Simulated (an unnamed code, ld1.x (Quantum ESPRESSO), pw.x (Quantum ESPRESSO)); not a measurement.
From atom to crystal: PAW potential for Ra (Z = 88)

- Element: radium (Ra)
- Generator: ld1.x (Quantum ESPRESSO) 7.5
- Type: PAW
- Functional: PBE
- Relativity: scalar-relativistic
- Frozen core: [Xe] 4f14 5d10
- Valence charge: 10
- Reference configuration: 6s2 6p6 6d0 7s1 7p1
- Partial waves: 6s (bound): rcut 2.10, rcutus 2.30 bohr; 7s (bound): rcut 2.10, rcutus 2.30 bohr; 6p (bound): rcut 2.70, rcutus 3.20 bohr; 7p (bound): rcut 2.70, rcutus 3.20 bohr; 6d (bound, empty): rcut 2.90, rcutus 4.05 bohr; 6d channel at 3.15 Ry: rcut 2.90, rcutus 4.05 bohr
- Local potential: all-electron potential smoothed inside 1.90 bohr (lloc = -1)
- Core correction: Bessel-smoothed model core inside 1.80 bohr
- Augmentation charge: PSQ, inside the norm-conserving radii

Crystal test: bcc Ra in pw.x 7.5, no spin, 9³ k-points, Fermi–Dirac smearing 0.01 Ry, cutoffs 40/320 Ry. The lattice is a test structure that the element need not adopt, and mesh and smearing are coarse.

pw.x input:

```
&control
  calculation='scf', prefix='x', pseudo_dir='./', outdir='./tmp', tstress=.true., disk_io='low'
/
&system
  ibrav=0, nat=1, ntyp=1, ecutwfc=40, ecutrho=320, nbnd=12,
  occupations='smearing', smearing='fd', degauss=0.01
/
&electrons
  conv_thr=1e-09, mixing_beta=0.4, electron_maxstep=70
/
ATOMIC_SPECIES
Ra 1.0 Ra.UPF
CELL_PARAMETERS angstrom
  -2.57420247 2.57420247 2.57420247
  2.57420247 -2.57420247 2.57420247
  2.57420247 2.57420247 -2.57420247
ATOMIC_POSITIONS crystal
Ra 0.0000 0.0000 0.0000
K_POINTS automatic
9 9 9 0 0 0
```

```bash
pw.x < Ra.scf.in > Ra.scf.out
```

Question: How does the run end?

Answer: Failed (cdiaghg: S matrix not positive definite). The atomic test gives a lowest overlap eigenvalue of -0.14 in the p channel. The ghost test of this file was not conclusive. Its overlap operator is not positive definite. The logarithmic derivative shows an extra or strongly shifted pseudo pole above the reference energy (s near 0.66 Ry). The log shows:

```
Message from routine setup:
     using ibrav=0 with symmetry is DISCOURAGED, use correct ibrav instead
     lattice parameter (alat)  =       8.4256  a.u.
     unit-cell volume          =     460.4524 (a.u.)^3
     number of electrons       =        10.00
     number of Kohn-Sham states=           12
     kinetic-energy cutoff     =      40.0000  Ry
     charge density cutoff     =     320.0000  Ry
     scf convergence threshold =      1.0E-09
     Exchange-correlation= SLA  PW   PBX  PBC
     number of k points=    35  Fermi-Dirac smearing, width (Ry)=  0.0100
     iteration #  1     ecut=    40.00 Ry     beta= 0.40
     Error in routine cdiaghg (47):
     S matrix not positive definite
```
